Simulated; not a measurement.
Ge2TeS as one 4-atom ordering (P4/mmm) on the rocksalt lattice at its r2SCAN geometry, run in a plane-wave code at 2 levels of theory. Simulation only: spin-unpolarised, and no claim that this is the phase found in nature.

The r2SCAN input:
```yaml
crystal:
  lattice:
    - [4.0425341822, 0.0, 0.0]
    - [0.0, 4.0425341822, 0.0]
    - [0.0, 0.0, 5.7390760307]
  atoms:
    - { symbol: S, position: [0.0, 0.0, 0.0] }
    - { symbol: Ge, position: [0.0, 0.0, 0.5] }
    - { symbol: Te, position: [0.5, 0.5, 0.5] }
    - { symbol: Ge, position: [0.5, 0.5, 0.0] }
kpoints:
  mp_grid: { grid: [6, 6, 4] }
  band_path:
    path:
      - [0.0, 0.0, 0.0]
      - [0.0, 0.5, 0.0]
      - [0.5, 0.5, 0.0]
      - [0.0, 0.0, 0.5]
      - [0.0, 0.5, 0.5]
      - [0.5, 0.5, 0.5]
      - [0.05, 0.5, 0.5]
    npoints: 1
hamiltonian:
  xc: r2scan
scf:
  occupations: { method: fermi_dirac, width: 0.02 }
  n_extra_bands: 5
output:
  forces: true
  stress: true
  eigenvalues: true
```

Main results, then, where recorded, the levels near the gap in eV from the Fermi energy (columns number the bands from 0), one row a point of the path (Γ, X, M, Z, R, A, R–A (0.10)):
```
Crystal: 4 atoms, lattice volume = 93.788 Å³
Symmetry: 16 space group operations
Space group: P4/mmm (ITA 123)
```
```
Basis set: ecut = 500 eV, 2405 PW (Γ)
k-points: 30 of 144
SCF 1 converged in 7 iterations: F = -16506.304728 eV  dr2 = 3.85e-8
Free energy (F): -16506.304728 eV
Internal energy: -16506.304096 eV  (E = F + TS)
E sigma→0 (E₀):  -16506.304412 eV
Entropy (-TS):   -0.000632 eV (-0.158 meV/atom)
Fermi energy:    9.130400 eV
--- Stress (GPa, compression-positive) ---
       -0.009787       0.000000       0.000000
        0.000000      -0.009787       0.000000
        0.000000       0.000000       0.020600
  P = ⅓ Tr σ = 0.0003 GPa (0.003 kbar)
```
```tsv
band_21	band_22	band_23	band_24	band_25	band_26	band_27
-4.350	-2.523	-2.523	-2.481	2.814	3.569	3.785
-2.610	-2.061	-1.496	-0.923	0.542	1.422	1.544
-4.505	-4.342	-4.342	-4.178	2.895	2.895	4.548
-3.508	-3.508	-2.665	-2.244	2.091	2.743	3.454
-2.107	-1.780	-0.264	-0.023	0.025	0.092	0.245
-5.296	-5.296	-1.606	-0.412	0.906	1.118	4.434
-2.196	-2.058	-0.597	-0.254	-0.153	0.172	0.807
```

With r2SCAN the bands overlap by 0.13 eV (counted from 1, band 25 peaks at R and band 26 bottoms out at R–A (0.10 of the way from R)): no gap.

HSE06. Against the first input these blocks differ (the band path and keys that only write files left aside):
```yaml
kpoints:
  mp_grid: { grid: [4, 4, 4] }
hamiltonian:
  xc: hse06
```

```
Basis set: ecut = 420 eV, 1875 PW (Γ)
k-points: 18 of 64
SCF 1 stopped early in 4 iterations: F = -16472.163154 eV  dr2 = 1.78e-6
Exchange kernel: α = 0.2500, screened, ω = 0.2079 Å⁻¹, Wigner–Seitz truncation, v(0) = 1039.3405 eV·Å³, q-mesh 4×4×4
SCF 2 stopped early in 6 iterations: F = -16478.433874 eV  dr2 = 5.71e-6
hybrid outer 1: dexx = +1.389e-2 eV, tail = 1.23e-4 eV
SCF 3 converged in 4 iterations: F = -16478.433631 eV  dr2 = 9.24e-9
hybrid outer 2: dexx = +9.386e-7 eV, tail = 5.27e-8 eV, Δε = 2.23e-3 eV
Free energy (F): -16478.433631 eV
Internal energy: -16478.433617 eV  (E = F + TS)
E sigma→0 (E₀):  -16478.433624 eV
Entropy (-TS):   -0.000014 eV (-0.003 meV/atom)
Fermi energy:    9.116568 eV
--- Stress (GPa, compression-positive) ---
       -0.485513       0.000000       0.000000
        0.000000      -0.485513       0.000000
        0.000000       0.000000      -0.454374
  P = ⅓ Tr σ = -0.4751 GPa (-4.751 kbar)
```
```tsv
band_21	band_22	band_23	band_24	band_25	band_26	band_27
-4.705	-2.736	-2.736	-2.687	2.758	3.994	4.245
-2.878	-2.249	-1.681	-1.009	0.714	1.643	1.776
-4.822	-4.707	-4.707	-4.566	2.861	2.861	5.012
-3.813	-3.813	-2.907	-2.430	2.344	2.992	3.402
-2.335	-1.983	-0.229	-0.148	0.150	0.191	0.231
-5.777	-5.777	-1.801	-0.521	1.137	1.380	4.750
-2.424	-2.271	-0.639	-0.342	-0.111	0.355	1.072
```

The HSE06 gap is indirect, 0.04 eV (R to R–A (0.10 of the way from R)), below the direct gap of 0.23 eV at R–A (0.10 of the way from R). (This is within a few times the smearing of 0.02 eV, so the filling near the edges can be smeared.) The mean stress, -0.5 GPa, is small, and the program warns that its thresholds are loose for a hybrid's stress.

The hybrids run on coarser meshes, which limits their stresses and small splittings of levels.

Totals of different functionals can't be compared.

No spin-orbit coupling is included; it can move band edges with weight on the heavy atoms by tenths of an eV.

Overlapping bands make a metal at that level, for which these meshes are coarse; small forces, stresses and energy differences are uncertain. A small overlap in a semilocal functional can be an artefact that a hybrid or GW lifts.

The meshes of the hybrids are coarse, so their gaps aren't converged to the digits shown.

Cost: 5 timed runs behind this (inputs of 4 atoms) took 6.2 s to 2.3 min of wall time each (median 22 s), on 2 threads (processor not recorded). Of these: r2SCAN single point, 8.3 s; r2SCAN relaxation, 23 s; HSE06 single point, 2.3 min. Launch command: `dft run input.yaml --threads 2 --pin off --max-ram 2211MiB --backend cpu --events-out ev --progress --plain --runs-dir out`. Each time covers all that its run computed. The program was a development build.
